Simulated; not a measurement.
This run works on a generated trial structure, not on a known crystal.

Input and command of a plane-wave DFT calculation:

```yaml
crystal:
  lattice:
    - [3.4949105379, 0.0, 0.0]
    - [-1.7474552689, 3.0266813098, 0.0]
    - [0.0, 0.0, 8.5262077828]
  atoms:
    - { symbol: Ir, position: [0.6666666667, 0.3333333333, 0.3979082547] }
    - { symbol: Ir, position: [0.3333333333, 0.6666666667, 0.6020917453] }
    - { symbol: Se, position: [0.6666666667, 0.3333333333, 0.7717184256] }
    - { symbol: Se, position: [0.3333333333, 0.6666666667, 0.2282815744] }
    - { symbol: S, position: [0.0, 0.0, 0.0] }
basis:
  ecutwfc: 420
kpoints:
  mp_grid: { grid: [12, 12, 4] }
hamiltonian:
  xc: pbe
scf:
  occupations: { method: gaussian, width: 0.1 }
output:
  forces: true
  stress: true
  eigenvalues: true
relax:
  adjacent_minimum: "off"
  f_tol: 0.01
  max_steps: 80
  cell: { stress_tol: 0.05 }
```

```bash
dft run input.yaml --threads 1 --pin off --max-ram 2560MiB --backend cpu --events-out ev --progress --plain --runs-dir out
```

Processor: Intel(R) Xeon(R) Processor @ 2.70GHz, 1 thread, on a host shared with other jobs.

Problem. How long does it run, and how much memory does it take?

Solution. About 87 s, peak memory 0.54 GiB. It solves 44 bands at 69 k points (after reduction by symmetry) with about 1763 plane waves (on the last cell), in 41 SCF iterations over 6 ionic steps.
